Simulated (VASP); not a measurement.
# YH3O3 (P6_3/m) in VASP: single point with PBE

Aim: the single point of YH3O3 with PBE.

Everything below comes from runs of VASP 6.6.1. Logs are shortened: lines on timing, memory, paths and dates and some standing lists are left out, and cuts for length are marked.

## Step 1: The crystal as given

The structure is hexagonal, space group P6_3/m (No. 176). The conventional cell has a = 6.352 Å, b = 6.352 Å, c = 3.595 Å, α = 90.00°, β = 90.00°, γ = 120.00°. Around O (site symmetry m) lie 1 H at 0.98 Å. Around H (site symmetry m) lie 1 O at 0.98 Å. Y (site symmetry -6) has 9 O at 2.44 to 2.48 Å as nearest neighbours.

The cell was built by a generator and needn't be a form met in nature.

## Step 2: Single point, PBE

INCAR

```
SYSTEM = YH3O3
PREC = Accurate
ENCUT = 520
EDIFF = 1E-6
ISMEAR = -1
SIGMA = 0.1
LREAL = .False.
LASPH = .True.
NELM = 60
ALGO = Fast
ISIF = 2
LWAVE = .False.
LCHARG = .False.
GGA = PE
NBANDS = 45
```

KPOINTS

```
regular mesh
0
Gamma
  5 5 7
  0 0 0
```

POSCAR

```
YH3O3
1.0
    6.3517700000      0.0000000000      0.0000000000
   -3.1758850000      5.5007990000      0.0000000000
    0.0000000000      0.0000000000      3.5953800000
O H Y
6 6 2
Direct
    0.3958000000      0.3116000000      0.2500000000
    0.0842000000      0.3958000000      0.7500000000
    0.6884000000      0.0842000000      0.2500000000
    0.6042000000      0.6884000000      0.7500000000
    0.9158000000      0.6042000000      0.2500000000
    0.3116000000      0.9158000000      0.7500000000
    0.2584560000      0.1436560000      0.2500000000
    0.1148000000      0.2584560000      0.7500000000
    0.8563440000      0.1148000000      0.2500000000
    0.7415440000      0.8563440000      0.7500000000
    0.8852000000      0.7415440000      0.2500000000
    0.1436560000      0.8852000000      0.7500000000
    0.3333300000      0.6666700000      0.2500000000
    0.6666600000      0.3333300000      0.7500000000
```

Potentials or basis: VASP PAW PBE potentials, release 64 (O, H, Y_sv).

On the command line:

```console
cat potpaw_PBE.64/O/POTCAR potpaw_PBE.64/H/POTCAR potpaw_PBE.64/Y_sv/POTCAR > POTCAR
mpirun -np 1 vasp_std > vasp.out
```

OUTCAR:

```text
SYSTEM = YH3O3
   PREC = Accurate
   ENCUT = 520
   EDIFF = 1E-6
   ISMEAR = -1
   LREAL = .False.
   LASPH = .True.
   NELM = 60
   ISIF = 2
   GGA = PE

 ion  position               nearest neighbor table
   1  0.396  0.312  0.250-   7 0.98  14 2.44  14 2.44  13 2.48
   2  0.084  0.396  0.750-   8 0.98  13 2.44  13 2.44  14 2.48
   3  0.688  0.084  0.250-   9 0.98  14 2.44  14 2.44  13 2.48
   4  0.604  0.688  0.750-  10 0.98  13 2.44  13 2.44  14 2.48
   5  0.916  0.604  0.250-  11 0.98  14 2.44  14 2.44  13 2.48
   6  0.312  0.916  0.750-  12 0.98  13 2.44  13 2.44  14 2.48
   7  0.258  0.144  0.250-   1 0.98
   8  0.115  0.258  0.750-   2 0.98
   9  0.856  0.115  0.250-   3 0.98
  10  0.742  0.856  0.750-   4 0.98
  11  0.885  0.742  0.250-   5 0.98
  12  0.144  0.885  0.750-   6 0.98
  13  0.333  0.667  0.250-   6 2.44   6 2.44   2 2.44   2 2.44   4 2.44   4 2.44   5 2.48   3 2.48
                             1 2.48  14 4.08  14 4.08  14 4.08  14 4.08  14 4.08  14 4.08
  14  0.667  0.333  0.750-   1 2.44   1 2.44   3 2.44   3 2.44   5 2.44   5 2.44   6 2.48   4 2.48
                             2 2.48  13 4.08  13 4.08  13 4.08  13 4.08  13 4.08  13 4.08

  LATTYP: Found a hexagonal cell.
 ALAT       =     6.3517700000
 C/A-ratio  =     0.5660437957

  Lattice vectors:

 A1 = (   6.3517700000,   0.0000000000,   0.0000000000)
 A2 = (  -3.1758850000,   5.5007990000,   0.0000000000)
 A3 = (   0.0000000000,   0.0000000000,   3.5953800000)

Analysis of symmetry for initial positions (statically):
=====================================================================
 Subroutine PRICEL returns:
 Original cell was already a primitive cell.

 Routine SETGRP: Setting up the symmetry group for a
 hexagonal supercell.

 Subroutine GETGRP returns: Found  2 space group operations
 (whereof  1 operations were pure point group operations)
 out of a pool of 24 trial point group operations.

The static configuration has the point symmetry C_1 .
 The point group associated with its full space group is C_1h.

Analysis of symmetry for dynamics (positions and initial velocities):
=====================================================================
 Subroutine PRICEL returns:
 Original cell was already a primitive cell.

 Routine SETGRP: Setting up the symmetry group for a
 hexagonal supercell.

 Subroutine GETGRP returns: Found  2 space group operations
 (whereof  1 operations were pure point group operations)
 out of a pool of 24 trial point group operations.

The dynamic configuration has the point symmetry C_1 .
 The point group associated with its full space group is C_1h.

 Subroutine INISYM returns: Found  2 space group operations
 (whereof  1 operations are pure point group operations),
 and found     1 'primitive' translations

----------------------------------------------------------------------------------------

                                     Primitive cell

  volume of cell :     125.6219

  direct lattice vectors                    reciprocal lattice vectors
     6.351770000  0.000000000  0.000000000     0.157436431  0.090895886  0.000000000
    -3.175885000  5.500799000  0.000000000     0.000000000  0.181791772  0.000000000
     0.000000000  0.000000000  3.595380000     0.000000000  0.000000000  0.278134717

  length of vectors
     6.351770000  6.351774175  3.595380000     0.181791892  0.181791772  0.278134717

  position of ions in fractional coordinates (direct lattice)
     0.395800000  0.311600000  0.250000000
     0.084200000  0.395800000  0.750000000
     0.688400000  0.084200000  0.250000000
     0.604200000  0.688400000  0.750000000
     0.915800000  0.604200000  0.250000000
     0.311600000  0.915800000  0.750000000
     0.258456000  0.143656000  0.250000000
     0.114800000  0.258456000  0.750000000
     0.856344000  0.114800000  0.250000000
     0.741544000  0.856344000  0.750000000
     0.885200000  0.741544000  0.250000000
     0.143656000  0.885200000  0.750000000
     0.333330000  0.666670000  0.250000000
     0.666660000  0.333330000  0.750000000

  ion indices of the primitive-cell ions
   primitive index   ion index
                 1           1
                 2           2
                 3           3
                 4           4
                 5           5
                 6           6
                 7           7
                 8           8
                 9           9
                10          10
                11          11
                12          12
                13          13
                14          14

----------------------------------------------------------------------------------------

 KPOINTS: regular mesh

Automatic generation of k-mesh.
 Grid dimensions read from file:
 generate k-points for:    5    5    7

 Generating k-lattice:

  Cartesian coordinates                     Fractional coordinates (reciprocal lattice)
     0.031487286  0.018179177  0.000000000     0.200000000 -0.000000000  0.000000000
     0.000000000  0.036358354  0.000000000     0.000000000  0.200000000  0.000000000
     0.000000000  0.000000000  0.039733531     0.000000000  0.000000000  0.142857143

  Length of vectors
     0.036358378  0.036358354  0.039733531

  Shift w.r.t. Gamma in fractional coordinates (k-lattice)
     0.000000000  0.000000000  0.000000000

 Subroutine IBZKPT returns following result:
 ===========================================

 Found     52 irreducible k-points:

 Following reciprocal coordinates:
            Coordinates               Weight
  0.000000  0.000000  0.000000      1.000000
  0.200000  0.000000  0.000000      2.000000
  0.000000  0.200000  0.000000      2.000000
 -0.200000  0.200000  0.000000      2.000000
  0.400000  0.000000  0.000000      2.000000
  0.000000  0.400000  0.000000      2.000000
[... 16 lines left out ...]
 -0.400000  0.200000  0.142857      4.000000
  0.400000  0.200000  0.142857      4.000000
 [... further k-points ...]
   k-points           NKPTS =     52   k-points in BZ     NKDIM =     52   number of bands    NBANDS=     45
   number of dos      NEDOS =    301   number of ions     NIONS =     14
   total plane-waves  NPLWV =  64512
   dimension x,y,z NGX =    48 NGY =   48 NGZ =   28
   dimension x,y,z NGXF=    96 NGYF=   96 NGZF=   56
   ions per type =               6   6   2
   NGX,Y,Z   is equivalent  to a cutoff of  12.56, 12.56, 12.95 a.u.
   NGXF,Y,Z  is equivalent  to a cutoff of  25.13, 25.13, 25.89 a.u.
 SYSTEM =  YH3O3
   PREC   = accura    normal or accurate (medium, high low for compatibility)
   ISTART =      0    job   : 0-new  1-cont  2-samecut
   ICHARG =      2    charge: 1-file 2-atom 10-const
   ISPIN  =      1    spin polarized calculation?
   LNONCOLLINEAR =      F non collinear calculations
   LSORBIT =      F    spin-orbit coupling
   LASPH  =      T    aspherical Exc in radial PAW
   ENCUT  =  520.0 eV  38.22 Ry    6.18 a.u.  11.81 11.81  6.69*2*pi/ulx,y,z
   NELM   =     60;   NELMIN=  2; NELMDL= -5     # of ELM steps
   EDIFF  = 0.1E-05   stopping-criterion for ELM
   LREAL  =      F    real-space projection
   EDIFFG = 0.1E-04   stopping-criterion for IOM
   NSW    =      0    number of steps for IOM
   IBRION =     -1    ionic relax: 0-MD 1-quasi-New 2-CG
   NFREE  =      0    steps in history (QN), initial steepest desc. (CG)
   ISIF   =      2    stress and relaxation
   ISYM   =      2    0-nonsym 1-usesym 2-fastsym
   POTIM  = 0.5000    time-step for ionic-motion
   TEBEG  =    0.0;   TEEND  =   0.0 temperature during run
   PSTRESS=    0.0 pullay stress
   NELECT =      64.0000    total number of electrons
   NUPDOWN=      -1.0000    fix difference up-down
   EMIN   =  10.00;   EMAX   =-10.00  energy-range for DOS
   EFERMI =   0.00;   METHOD = LEGACY
   ISMEAR =    -1;   SIGMA  =   0.10  broadening in eV -4-tet -1-fermi 0-gaus
   EFERMI_NEDOS =   21; number of points for ismear=-14 and -15
   IALGO  =     68    algorithm
   IMIX   =      4    mixing-type and parameters
     AMIX     =   0.40;   BMIX     =  1.00
     AMIX_MAG =   1.60;   BMIX_MAG =  1.00
  volume/ion in A,a.u.               =       8.97        60.55
  Fermi-wavevector in a.u.,A,eV,Ry     =   1.307514  2.470843 23.260426  1.709593
  Thomas-Fermi vector in A             =   2.438244
   LORBIT       =      0    0 simple, 1 ext, 2 COOP (PROOUT), +10 PAW based schemes
   GGA     = PE    functional components
   LHFCALC =     F    Hartree Fock is set to
   AEXX    =    0.0000 exact exchange contribution
   IVDW    =     0    specifies the selected vdW correction
   LEPSILON=     F    determine dielectric tensor
   LRPA    =     F    only Hartree local field effects (RPA)
 non-spin polarized calculation
 RMM-DIIS sequential band-by-band and
  energy-cutoff  :      520.00
  volume of cell :      125.62
 maximum number of plane-waves:      3409
   NGX = 23   NGY = 23   NGZ = 13

 number of electron      64.0000000 magnetization

 Free energy of the ion-electron system (eV)
  ---------------------------------------------------
  ext. energy  EPLUGINS =         0.00000000
  ---------------------------------------------------
  free energy    TOTEN  =       -90.06895054 eV

  energy without entropy =      -90.06895052  energy(sigma->0) =      -90.06895053

 E-fermi :   2.7458     XC(G=0): -10.0593

 val. band max:        1.0984561787   @ k =   0.0000   0.0000   0.0000
 cond. band min:       4.2094715667   @ k =   0.0000   0.0000   0.0000
 fundamental gap:      3.1110153880
 Fermi energy:         2.7458425116

 k-point     1 :       0.0000    0.0000    0.0000
  band No.  band energies     occupation
      1     -38.9843      2.00000
      2     -38.9660      2.00000
      3     -19.4010      2.00000
      4     -19.4010      2.00000
      5     -19.1002      2.00000
      6     -19.1001      2.00000
[... 1117 lines left out ...]
     43       9.2275      0.00000
     44       9.5725      0.00000

 [... further k-points ...]

 [bands above 44 left out]

------------------------ aborting loop because EDIFF is reached ----------------------------------------

  FORCE on cell =-STRESS in cart. coord.  units (eV):
  Direction    XX          YY          ZZ          XY          YZ          ZX
  --------------------------------------------------------------------------------------
  -------------------------------------------------------------------------------------
  Total       -2.9941496     -2.9942738     -1.2898481     -0.0001163      0.0000000      0.0000000
  in kB      -38.1872808    -38.1888651    -16.4506780     -0.0014836      0.0000000      0.0000000
  external PRESSURE =     -30.9422746 kB  Pullay stress =       0.0000000 kB

 VOLUME and BASIS-vectors are now :
 -----------------------------------------------------------------------------
  energy-cutoff  :      520.00
  volume of cell :      125.62
      direct lattice vectors                 reciprocal lattice vectors
     6.351770000  0.000000000  0.000000000     0.157436431  0.090895886  0.000000000
    -3.175885000  5.500799000  0.000000000     0.000000000  0.181791772  0.000000000
     0.000000000  0.000000000  3.595380000     0.000000000  0.000000000  0.278134717

 POSITION                                       TOTAL-FORCE (eV/Angst)
 -----------------------------------------------------------------------------------
      1.52442      1.71405      0.89885        -0.189968     -0.372673      0.000000
     -0.72220      2.17722      2.69653         0.227647     -0.350741      0.000000
      4.10515      0.46317      0.89885         0.417532      0.021787      0.000000
      1.65146      3.78675      2.69653         0.189828      0.372598      0.000000
      3.89808      3.32358      0.89885        -0.227736      0.350785      0.000000
     -0.92926      5.03763      2.69653        -0.417726     -0.021760      0.000000
      1.18542      0.79022      0.89885         0.414027      0.506976      0.000000
     -0.09164      1.42171      2.69653        -0.232014      0.612118      0.000000
      5.07471      0.63149      0.89885        -0.646099      0.105146      0.000000
      1.99047      4.71058      2.69653        -0.414078     -0.506978      0.000000
      3.26753      4.07908      0.89885         0.231957     -0.612108      0.000000
     -1.89882      4.86931      2.69653         0.646021     -0.105149      0.000000
     -0.00003      3.66722      0.89885         0.000299     -0.000253      0.000000
      3.17585      1.83358      2.69653         0.000310      0.000254      0.000000
 -----------------------------------------------------------------------------------
    total drift:                                0.000016     -0.000008      0.000000

  FREE ENERGIE OF THE ION-ELECTRON SYSTEM (eV)
  ---------------------------------------------------
  free  energy   TOTEN  =       -90.0689505434 eV

  energy  without entropy=      -90.0689505170  energy(sigma->0) =      -90.06895053
```

Run time: 13 min. Hardware: 1 thread of AMD EPYC 7R43 (Zen 3), shared host; peak memory 0.39 GiB.

What came out:

| Property | Result |
| --- | --- |
| Free energy | -90.0690 eV |
| Pressure | -3.1 GPa |
| Largest force | 0.655 eV/Å |
| Band gap on the k mesh | 3.11 eV, direct |

Forces in eV/Å, atoms in the order of the input:
```
O   -0.190 -0.373  0.000
O    0.228 -0.351  0.000
O    0.418  0.022  0.000
O    0.190  0.373  0.000
O   -0.228  0.351  0.000
O   -0.418 -0.022  0.000
H    0.414  0.507  0.000
H   -0.232  0.612  0.000
H   -0.646  0.105  0.000
H   -0.414 -0.507  0.000
H    0.232 -0.612  0.000
H    0.646 -0.105  0.000
Y    0.000  0.000  0.000
Y    0.000  0.000  0.000
```

Stress tensor (GPa, compression positive):
```
-3.82  0.00  0.00
 0.00 -3.82  0.00
 0.00  0.00 -1.65
```

Caveat: an odd mesh through Γ misses points on the zone boundary, where band edges often lie.
